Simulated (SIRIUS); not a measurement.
Set up this calculation in SIRIUS 7.12.0, as the native input.

* Task: single point
* Functional: PBE
* Potentials or basis: all-electron FP-LAPW
* Cutoff: 216 eV
* Basis: apw+lo standard
* k mesh: 9 × 9 × 9
* Occupations: fermi-dirac, width 0.05 eV
* Spin: no spin polarisation
* Muffin tin radii: Ag 2.22, Au 2.31 bohr
* Basis cutoff (gk_cutoff): 3.98 1/bohr
* Cutoff of density and potential (pw_cutoff): 21 1/bohr
* lmax of the basis: 11
* lmax of density and potential: 8
* Valence relativity: iora
* Core states: Ag 1s2s2p3s3p3d, Au 1s2s2p3s3p3d4s4p4d
* Local orbitals (radial functions): Ag 13, Au 17
* Reference energy of the basis: 0.34 Ha
* Smallest sphere radius times basis cutoff: 8.84
* Start of the SCF: LDA density

Crystal: AgAu.

```
Ag Au
1.0
     0.00000    2.58378    2.58378
     2.58378    0.00000    2.58378
     2.58378    2.58378    0.00000
Ag Au
1 1
Direct
  0.48775 0.49521 0.50580
  0.01314 0.99429 0.01789
```

The cell was built by a generator and needn't be a form met in nature.

The cell isn't the ideal one: atoms moved at random.

One way to write it, as run:

sirius.json

```json
{
  "control": {
    "processing_unit": "cpu",
    "std_evp_solver_name": "lapack",
    "gen_evp_solver_name": "lapack",
    "verbosity": 2,
    "print_forces": true,
    "ortho_rf": true,
    "use_second_variation": true,
    "rmt_max": 3.0,
    "num_bands_to_print": 24,
    "save_wf": true
  },
  "parameters": {
    "electronic_structure_method": "full_potential_lapwlo",
    "xc_functionals": ["XC_GGA_X_PBE", "XC_GGA_C_PBE"],
    "core_relativity": "dirac",
    "valence_relativity": "iora",
    "num_fv_states": 37,
    "smearing": "fermi_dirac",
    "smearing_width": 0.0018374661,
    "pw_cutoff": 21,
    "gk_cutoff": 3.98,
    "lmax_apw": 11,
    "lmax_rho": 8,
    "lmax_pot": 8,
    "num_mag_dims": 0,
    "auto_rmt": 0,
    "ngridk": [9, 9, 9],
    "shiftk": [0, 0, 0],
    "num_dft_iter": 80,
    "energy_tol": 1e-07,
    "density_tol": 1e-05,
    "use_symmetry": true
  },
  "settings": {"tol_ne": 1e-10},
  "iterative_solver": {"type": "exact"},
  "mixer": {"type": "anderson", "beta": 0.5, "max_history": 8},
  "unit_cell": {
    "lattice_vectors": [[0.0, 4.8826311428, 4.8826311428], [4.8826311428, 0.0, 4.8826311428], [4.8826311428, 4.8826311428, 0.0]],
    "atom_types": ["Ag", "Au"],
    "atom_files": {"Ag": "Ag.json", "Au": "Au.json"},
    "atoms": {"Ag": [[0.487747, 0.495214, 0.5058]], "Au": [[0.013137, -0.005715, 0.01789]]}
  }
}
```

Ag.json

```json
{
  "name": "silver",
  "symbol": "Ag",
  "number": 47,
  "mass": 107.8682,
  "rmin": 1e-06,
  "rmt": 2.22,
  "nrmt": 800,
  "rinf": 15.52,
  "core": "1s2s2p3s3p3d",
  "valence": [
    {"basis": [{"enu": 0.14, "dme": 0, "n": 0, "auto": 0}, {"enu": 0.14, "dme": 1, "n": 0, "auto": 0}]},
    {"l": 0, "n": 1, "basis": [{"enu": 0.24, "dme": 0, "n": 0, "auto": 0}]},
    {"l": 1, "n": 2, "basis": [{"enu": 0.24, "dme": 0, "n": 0, "auto": 0}]},
    {"l": 2, "n": 3, "basis": [{"enu": 0.2351, "dme": 0, "n": 0, "auto": 0}]},
    {"l": 3, "n": 4, "basis": [{"enu": 0.24, "dme": 0, "n": 0, "auto": 0}]}
  ],
  "lo": [
    {"l": 0, "basis": [{"enu": 0.24, "dme": 0, "n": 0, "auto": 0}, {"enu": 0.24, "dme": 1, "n": 0, "auto": 0}]},
    {
      "l": 0,
      "basis": [{"enu": -3.0697, "dme": 0, "n": 4, "auto": 1}, {"enu": -3.0697, "dme": 1, "n": 4, "auto": 1}]
    },
    {
      "l": 0,
      "basis": [{"enu": -3.0697, "dme": 1, "n": 4, "auto": 1}, {"enu": 0.24, "dme": 0, "n": 0, "auto": 0}]
    },
    {"l": 0, "basis": [{"enu": 0.24, "dme": 0, "n": 0, "auto": 0}, {"enu": 3.4865, "dme": 0, "n": 0, "auto": 0}]},
    {"l": 1, "basis": [{"enu": 0.24, "dme": 0, "n": 0, "auto": 0}, {"enu": 0.24, "dme": 1, "n": 0, "auto": 0}]},
    {
      "l": 1,
      "basis": [{"enu": -1.7395, "dme": 0, "n": 4, "auto": 1}, {"enu": -1.7395, "dme": 1, "n": 4, "auto": 1}]
    },
    {
      "l": 1,
      "basis": [{"enu": -1.7395, "dme": 1, "n": 4, "auto": 1}, {"enu": 0.24, "dme": 0, "n": 0, "auto": 0}]
    },
    {"l": 1, "basis": [{"enu": 0.24, "dme": 0, "n": 0, "auto": 0}, {"enu": 3.9735, "dme": 0, "n": 0, "auto": 0}]},
    {
      "l": 2,
      "basis": [{"enu": 0.2351, "dme": 0, "n": 0, "auto": 0}, {"enu": 0.2351, "dme": 1, "n": 0, "auto": 0}]
    },
    {
      "l": 2,
      "basis": [{"enu": 0.2351, "dme": 1, "n": 0, "auto": 0}, {"enu": 0.2351, "dme": 2, "n": 0, "auto": 0}]
    },
    {
      "l": 2,
      "basis": [{"enu": 0.2351, "dme": 0, "n": 0, "auto": 0}, {"enu": 3.4004, "dme": 0, "n": 0, "auto": 0}]
    },
    {"l": 3, "basis": [{"enu": 0.24, "dme": 0, "n": 0, "auto": 0}, {"enu": 0.24, "dme": 1, "n": 0, "auto": 0}]},
    {"l": 3, "basis": [{"enu": 0.24, "dme": 0, "n": 0, "auto": 0}, {"enu": 3.7706, "dme": 0, "n": 0, "auto": 0}]}
  ],
  "free_atom": [... radial grid and density of the free atom, the start of the SCF ...]
}
```

Au.json

```json
{
  "name": "gold",
  "symbol": "Au",
  "number": 79,
  "mass": 196.966569,
  "rmin": 1e-06,
  "rmt": 2.31,
  "nrmt": 800,
  "rinf": 13.44,
  "core": "1s2s2p3s3p3d4s4p4d",
  "valence": [
    {"basis": [{"enu": 0.14, "dme": 0, "n": 0, "auto": 0}, {"enu": 0.14, "dme": 1, "n": 0, "auto": 0}]},
    {"l": 0, "n": 1, "basis": [{"enu": 0.24, "dme": 0, "n": 0, "auto": 0}]},
    {"l": 1, "n": 2, "basis": [{"enu": 0.24, "dme": 0, "n": 0, "auto": 0}]},
    {"l": 2, "n": 3, "basis": [{"enu": 0.24, "dme": 0, "n": 0, "auto": 0}]},
    {"l": 3, "n": 4, "basis": [{"enu": 0.24, "dme": 0, "n": 0, "auto": 0}]},
    {"l": 4, "n": 5, "basis": [{"enu": 0.24, "dme": 0, "n": 0, "auto": 0}]}
  ],
  "lo": [
    {"l": 0, "basis": [{"enu": 0.24, "dme": 0, "n": 0, "auto": 0}, {"enu": 0.24, "dme": 1, "n": 0, "auto": 0}]},
    {
      "l": 0,
      "basis": [{"enu": -3.5144, "dme": 0, "n": 5, "auto": 1}, {"enu": -3.5144, "dme": 1, "n": 5, "auto": 1}]
    },
    {
      "l": 0,
      "basis": [{"enu": -3.5144, "dme": 1, "n": 5, "auto": 1}, {"enu": 0.24, "dme": 0, "n": 0, "auto": 0}]
    },
    {"l": 0, "basis": [{"enu": 0.24, "dme": 0, "n": 0, "auto": 0}, {"enu": 3.2384, "dme": 0, "n": 0, "auto": 0}]},
    {"l": 1, "basis": [{"enu": 0.24, "dme": 0, "n": 0, "auto": 0}, {"enu": 0.24, "dme": 1, "n": 0, "auto": 0}]},
    {
      "l": 1,
      "basis": [{"enu": -1.7379, "dme": 0, "n": 5, "auto": 1}, {"enu": -1.7379, "dme": 1, "n": 5, "auto": 1}]
    },
    {
      "l": 1,
      "basis": [{"enu": -1.7379, "dme": 1, "n": 5, "auto": 1}, {"enu": 0.24, "dme": 0, "n": 0, "auto": 0}]
    },
    {"l": 1, "basis": [{"enu": 0.24, "dme": 0, "n": 0, "auto": 0}, {"enu": 3.6882, "dme": 0, "n": 0, "auto": 0}]},
    {"l": 2, "basis": [{"enu": 0.24, "dme": 0, "n": 0, "auto": 0}, {"enu": 0.24, "dme": 1, "n": 0, "auto": 0}]},
    {"l": 2, "basis": [{"enu": 0.24, "dme": 1, "n": 0, "auto": 0}, {"enu": 0.24, "dme": 2, "n": 0, "auto": 0}]},
    {"l": 2, "basis": [{"enu": 0.24, "dme": 0, "n": 0, "auto": 0}, {"enu": 3.1635, "dme": 0, "n": 0, "auto": 0}]},
    {"l": 3, "basis": [{"enu": 0.24, "dme": 0, "n": 0, "auto": 0}, {"enu": 0.24, "dme": 1, "n": 0, "auto": 0}]},
    {
      "l": 3,
      "basis": [{"enu": -2.5491, "dme": 0, "n": 4, "auto": 1}, {"enu": -2.5491, "dme": 1, "n": 4, "auto": 1}]
    },
    {
      "l": 3,
      "basis": [{"enu": -2.5491, "dme": 1, "n": 4, "auto": 1}, {"enu": 0.24, "dme": 0, "n": 0, "auto": 0}]
    },
    {"l": 3, "basis": [{"enu": 0.24, "dme": 0, "n": 0, "auto": 0}, {"enu": 4.5877, "dme": 0, "n": 0, "auto": 0}]},
    {"l": 4, "basis": [{"enu": 0.24, "dme": 0, "n": 0, "auto": 0}, {"enu": 0.24, "dme": 1, "n": 0, "auto": 0}]},
    {"l": 4, "basis": [{"enu": 0.24, "dme": 0, "n": 0, "auto": 0}, {"enu": 3.8381, "dme": 0, "n": 0, "auto": 0}]}
  ],
  "free_atom": [... radial grid and density of the free atom, the start of the SCF ...]
}
```

sirius_start.json

```json
{
  "control": {
    "processing_unit": "cpu",
    "std_evp_solver_name": "lapack",
    "gen_evp_solver_name": "lapack",
    "verbosity": 1,
    "print_forces": false,
    "ortho_rf": true,
    "use_second_variation": true,
    "rmt_max": 3.0,
    "num_bands_to_print": 24,
    "save_wf": false
  },
  "parameters": {
    "electronic_structure_method": "full_potential_lapwlo",
    "xc_functionals": ["XC_LDA_X", "XC_LDA_C_PW"],
    "core_relativity": "dirac",
    "valence_relativity": "iora",
    "num_fv_states": 37,
    "smearing": "fermi_dirac",
    "smearing_width": 0.0055123983,
    "pw_cutoff": 21,
    "gk_cutoff": 3.19,
    "lmax_apw": 11,
    "lmax_rho": 8,
    "lmax_pot": 8,
    "num_mag_dims": 0,
    "auto_rmt": 0,
    "ngridk": [4, 4, 4],
    "shiftk": [0, 0, 0],
    "num_dft_iter": 30,
    "energy_tol": 0.01,
    "density_tol": 0.05,
    "use_symmetry": true
  },
  "settings": {"tol_ne": 1e-10},
  "iterative_solver": {"type": "exact"},
  "mixer": {"type": "anderson", "beta": 0.5, "max_history": 8},
  "unit_cell": {
    "lattice_vectors": [[0.0, 4.8826311428, 4.8826311428], [4.8826311428, 0.0, 4.8826311428], [4.8826311428, 4.8826311428, 0.0]],
    "atom_types": ["Ag", "Au"],
    "atom_files": {"Ag": "Ag.json", "Au": "Au.json"},
    "atoms": {"Ag": [[0.487747, 0.495214, 0.5058]], "Au": [[0.013137, -0.005715, 0.01789]]}
  }
}
```

Potentials or basis: all-electron FP-LAPW, apw+lo standard.

Run with:

```bash
$ OMP_NUM_THREADS=1 sirius.scf --input=sirius_start.json --output=start.json
$ OMP_NUM_THREADS=1 sirius.scf --input=sirius.json --output=output.json --task=1
```

Results of the run:

```json
{"Largest force": "1.555 eV/Å", "Band gap on the k mesh": "none (metal or under the smearing width)", "All electrons inside the program's atomic spheres": "Ag 45.14; Au 76.95 (radii Ag 2.22, Au 2.31 bohr)"}
```

It took 13 min on 1 thread of Intel(R) Xeon(R) Platinum 8175M CPU @ 2.50GHz (Skylake/Cascade Lake), with other jobs on the host, peak memory 1.9 GiB.
